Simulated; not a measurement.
Theory: DFT PBE, scalar-relativistic, plane waves, PAW. All cells share a 420 eV cutoff and Γ-centred k meshes spaced at most about 0.3 Å⁻¹ (about 0.25 or finer for metals, 2π included). Spin is collinear in cells that carry moments; the others ran without spin or lost their moments.

Each guess is relaxed in cell and atoms at zero pressure, on a coarse mesh first where it starts far from rest and then on a converged one. The steps can't lower the symmetry of the start, but it can rise. Energies are static (0 K, no zero-point motion).

Two unrelaxed guesses for Si2F3:

Guess 1.

```
Si F
1.0
     4.25948    0.00000    0.00000
     0.00000    4.25948    0.00000
     0.00000    0.00000    4.25948
Si F
2 3
Direct
  0.00000 0.00000 0.00000
  0.50000 0.50000 0.50000
  0.00000 0.50000 0.50000
  0.50000 0.00000 0.50000
  0.50000 0.50000 0.00000
```

Guess 2.

```
Si F
1.0
     2.72091    1.57092    2.18093
    -2.72091    1.57092    2.18093
     0.00000   -3.14183    2.18093
Si F
2 3
Cartesian
  0.0000 0.0000 1.6873
  0.0000 0.0000 4.8555
  -1.3780 1.5709 2.1809
  -0.6714 -1.9789 2.1809
  2.0495 0.4080 2.1809
```

Question: Which guess leads to the lower structure, and by how much?

Answer: Guess 2 ends lower, by 0.39 eV/atom. Guess 1: Pm-3m at 15.5 Å³/atom → Pm-3m at 15.3 Å³/atom; Guess 2: R32 at 11.2 Å³/atom → R32 at 21.5 Å³/atom. Counting F atoms around Si (those within 1.25 times the shortest such distance or 1.15 times the sum of covalent radii, 1.27 where that leaves under three; the shortest distance is added where it exceeds 1.18 times the sum of covalent radii; a slash parts the counts of unlike sites), the end of guess 1 has Si 6 from 2.1 Å/12 from 3.0 Å and the end of guess 2 has Si 3. End of guess 1. Conventional cell: a = 4.246 Å. Around Si on its first site lie 6 F at 2.12 Å; around Si on its second site lie 12 F at 3.00 Å (long against the sum of covalent radii); F is surrounded by 2 Si at 2.12 Å, 4 Si at 3.00 Å and 8 F at 3.00 Å. End of guess 2. Conventional cell: a = 7.817 Å, c = 6.085 Å. Si is surrounded by 3 F at 1.92 Å; F is surrounded by 2 Si at 1.92 Å and 2 F at 2.34 Å.

Ends held by symmetry can be saddle points. Neither end is the lowest form computed: that has space group R-3m (No. 166) and lies 254 meV/atom below the better end. Weakly bound directions are ill-defined at this level, which has no dispersion term (R32), and this can change margins and order among such cells. In R32 an odd number of electrons in the primitive cell allows no gap without spin; a larger cell or a magnetic state could open one. A magnetic state wasn't ruled out in cells without spin, among them R32. The magnetic state reached may not be the lowest. Some structure types and database cells were kept out of the candidates from the start, so a known form may be missing.
